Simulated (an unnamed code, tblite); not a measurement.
## A script for BeCdO₂ (GFN2-xTB)

These are simulated results from tblite 0.8.0, not measurements. The cell was built from a prototype and was relaxed with r2SCAN in plane waves (unnamed code). It may be hypothetical. All runs are without spin polarisation.

The symmetry is P3m1 (No. 156, trigonal); conventional cell a = 3.050 Å, c = 5.442 Å, 10.96 Å³ an atom. Around Be lie 4 O at 1.55–1.84 Å; around Cd lie 4 O at 2.14 Å; around O lie 1 Be at 1.55 Å and 3 Cd at 2.14 Å; around O lie 3 Be at 1.84 Å and 1 Cd at 2.14 Å.

tblite solves periodic systems at the zone centre alone, so the script builds a cluster of 4×4×2 conventional cells (128 atoms), which folds in a coarse mesh of k points.

run.py reads:

```python
import json
from ase import Atoms
from ase.build import make_supercell
from ase.units import Bohr, GPa, Hartree
from tblite.interface import Calculator

atoms = Atoms(['Be', 'Cd', 'O', 'O'],
              cell=[[3.050298, 0.0, -0.0], [-1.525149, 2.641635, -0.0], [-0.0, -0.0, 5.442144]],
              scaled_positions=[[0.333333, 0.666667, 0.014612], [0.666667, 0.333333, 0.5217], [0.333333, 0.666667, 0.29861], [0.666667, 0.333333, 0.915077]],
              pbc=True)
cluster = make_supercell(atoms, [[4, 0, 0], [0, 4, 0], [0, 0, 2]])
calc = Calculator('GFN2-xTB', cluster.numbers, cluster.positions / Bohr, lattice=cluster.cell[:] / Bohr, periodic=cluster.pbc)
calc.set('temperature', 0.02 / Hartree)
calc.set('max-iter', 150)
res = calc.singlepoint()
levels = res.get('orbital-energies') * Hartree
nv = round(res.get('orbital-occupations').sum() / 2)
cells = len(cluster) // len(atoms)
out = {'energy_per_cell': res.get('energy') * Hartree / cells, 'homo': levels[nv - 1], 'lumo': levels[nv],
       'stress': (-res.get('virial') * Hartree / cluster.get_volume() / GPa).tolist(), 'charges': res.get('charges')[:len(atoms)].tolist(), 'electrons': 2 * nv / cells}
json.dump(out, open('results.json', 'w'))
for key, value in out.items():
    print(key, value)
```

Command: `python run.py`.

What it printed:

```
------------------------------------------------------------
  cycle        total energy    energy error   density error
------------------------------------------------------------
      1     -277.4004736014  -2.7793647E+02   6.9050288E-01
      2     -243.2097847228   3.4190689E+01   6.3457748E-01
      3     -279.0390570469  -3.5829272E+01   7.3647050E-01
      4     -284.8010337765  -5.7619767E+00   6.3603217E-01
      5     -298.3975426363  -1.3596509E+01   3.0531995E-01
      6     -307.1081873058  -8.7106447E+00   6.5521168E-02
      7     -307.0524176000   5.5769706E-02   7.8777906E-02
      8     -307.1603400875  -1.0792249E-01   2.9237000E-02
      9     -307.1622105177  -1.8704302E-03   2.8404492E-02
     10     -307.1187598995   4.3450618E-02   3.3320295E-02
     11     -307.1472606995  -2.8500800E-02   1.8962196E-02
     12     -307.1573652655  -1.0104566E-02   9.8109697E-03
     13     -307.1639030947  -6.5378292E-03   4.0113153E-03
     14     -307.1640883923  -1.8529767E-04   1.7823947E-03
     15     -307.1641479933  -5.9600927E-05   1.8182034E-03
     16     -307.1641232479   2.4745374E-05   1.8762001E-03
     17     -307.1641173481   5.8998104E-06   1.9133365E-03
     18     -307.1641342090  -1.6860946E-05   1.3585660E-03
     19     -307.1641918155  -5.7606463E-05   2.3576589E-04
     20     -307.1641934435  -1.6279962E-06   8.7656407E-05
     21     -307.1641935160  -7.2501223E-08   3.0034710E-05
     22     -307.1641935356  -1.9582103E-08   1.8883609E-05
------------------------------------------------------------

energy_per_cell -261.19885759873824
homo -12.752482862558542
lumo -12.421655811888911
stress [[-8.445654256219676, -6.763842416643649e-05, 9.898889674482e-06], [-6.763842416624368e-05, -8.445709715297188, -4.801998492301262e-06], [9.898889674624045e-06, -4.801998492192576e-06, -14.616865738327038]]
charges [0.770730844089435, 0.4778628547233711, -0.6030759629788371, -0.6455156287040873]
electrons 16.0
```

The cycle table is in hartree for the whole cluster, and the lines after it are in eV (the energy for one cell). The printed stress is in GPa and positive in compression, and the pressure is its mean diagonal.

GFN2-xTB gives a gap of 0.33 eV. On the same cell, plane-wave PBE (unnamed code, 12×12×6 k points and the special points) gives a gap of 0.88 eV and r2SCAN a gap of 1.27 eV; on shared hosts these took about 19 and 40 core-seconds on the 4-atom cell. Semilocal gaps usually lie below measured ones. xTB was fitted to molecules, so gaps, charges and pressures of solids can be far off, and the gap also depends on the size of the cluster.

The same script was run on cells scaled at fixed shape and fractional coordinates:

| volume (Å³/atom) | energy (meV/atom) | pressure (GPa, positive in compression) | gap (eV) |
| --- | --- | --- | --- |
| 9.65 | -39.7 | 1.74 | 0.54 |
| 10.31 | -32.4 | -5.06 | 0.43 |
| 10.96 | 0.0 | -10.50 | 0.33 |
| 11.62 | 51.7 | -14.36 | 0.25 |
| 12.28 | 116.3 | -16.80 | 0.18 |

A Birch-Murnaghan fit puts the minimum at 9.81 Å³/atom, 10.5 % below the given cell, with a bulk modulus of 116 GPa at fixed shape.

xTB was fitted mostly to molecules, and a small cluster samples few k points, so gaps, pressures and kinks along a curve can be far from a solid's.

Spin-orbit coupling is left out.
